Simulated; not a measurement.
# PbCl2 (MoSi2 type): other levels of theory at one geometry

The task here is to estimate one member of a computed series from the others.

Computed with an electronic-structure code (DFT at several levels, plane waves, PAW, unless a step's input says otherwise).

2 further runs of the same task are left out: 2 that didn't finish. Runs told in other sessions of the task aren't counted.

### The system as given

The structure is tetragonal, space group I4/mmm (No. 139). The conventional cell has a = 3.690 Å, b = 3.690 Å, c = 13.599 Å, α = 90.00°, β = 90.00°, γ = 90.00°. Pb (site symmetry 4/mmm) has 8 Cl at 3.08 Å in its first shell of neighbours. Cl (site symmetry 4mm) is surrounded by 4 Pb at 3.08 Å.

As a file:

```
Pb Cl
1.0
    -1.84502    1.84502    6.79972
     1.84502   -1.84502    6.79972
     1.84502    1.84502   -6.79972
Pb Cl
1 2
Direct
  0.00000 0.00000 0.00000
  0.37993 0.37993 0.00000
  0.62007 0.62007 0.00000
```

This cell comes from an earlier session at PBE: 30.863 Å³/atom at 0.00 GPa, on a 14×14×14 mesh, mesh gap 3.09 eV.

Levels to run: PBE+SOC; r²SCAN; PBEsol; LDA; HSE06. Hardware: 2 threads of Arm Neoverse V2, shared host.

The first run:

Contents of input.yaml:

```yaml
crystal:
  lattice:
    - [-1.8450215656, 1.8450215656, 6.7997219088]
    - [1.8450215656, -1.8450215656, 6.7997219088]
    - [1.8450215656, 1.8450215656, -6.7997219088]
  atoms:
    - { symbol: Pb, position: [0.0, 0.0, 0.0] }
    - { symbol: Cl, position: [0.3799343622, 0.3799343622, 0.0] }
    - { symbol: Cl, position: [0.6200656378, 0.6200656378, 0.0] }
basis:
  ecutwfc: 420
  ecutrho_ratio: 4
kpoints:
  mp_grid: { grid: [14, 14, 14] }
hamiltonian:
  xc: pbe
scf:
  occupations: { method: gaussian, width: 0.05 }
output:
  forces: true
  stress: true
  eigenvalues: true
  populations: true
  dos: { projected: true, de: 0.02 }
  write_density: true
  write_potential: true
  elf: true
  volumetric_format: npy
magnetization:
  noncollinear: true
  spin_orbit: true
```

Launch:

```bash
dft run input.yaml --threads 2 --pin off --max-ram 2662MiB --backend cpu --events-out ev --progress --plain --runs-dir out
```

Steps of the session up to this table: PBE+SOC; r²SCAN; PBEsol; LDA; HSE06.

One table of the session follows, with a row left open; its other results are not shown here.

| level | gap on the mesh (eV) | pressure (GPa) |
| --- | --- | --- |
| PBE | 3.09 | 0.0 |
| LDA | 2.83 | -3.5 |
| PBEsol | 2.98 | -2.0 |
| PBE+SOC | ? | ? |
| r²SCAN | 3.55 | -1.0 |
| HSE06 | 4.08 | -0.8 |

Q: Estimate the row for PBE+SOC from the others.

As computed: gap on the mesh (eV): 2.46; pressure (GPa): 0.0. In the column «gap on the mesh (eV)» it is the lowest.

The pressure runs from -3.5 GPa (LDA) to 0.0 GPa (PBE); a negative pressure means that level wants a smaller cell, a positive one a larger cell. The gap is widest with HSE06 (4.08 eV) and narrowest with PBE+SOC (2.46 eV). Total energies of different levels have different zeros and can't be compared.

To keep in mind: Warnings in the runs' records: stress scf threshold loose, stress exchange threshold loose.

Wall times with 3 atoms in the input: LDA single point, 9.4 s; PBEsol single point, 9.7 s; r2SCAN single point, 36 s; PBE single point, 48 s; HSE06 single point, 87 s; PBE single point with spin-orbit coupling, 88 s. They ran on 2 threads of Arm Neoverse V2. This isn't a like-for-like benchmark. The machines were shared, and the program was a development build.
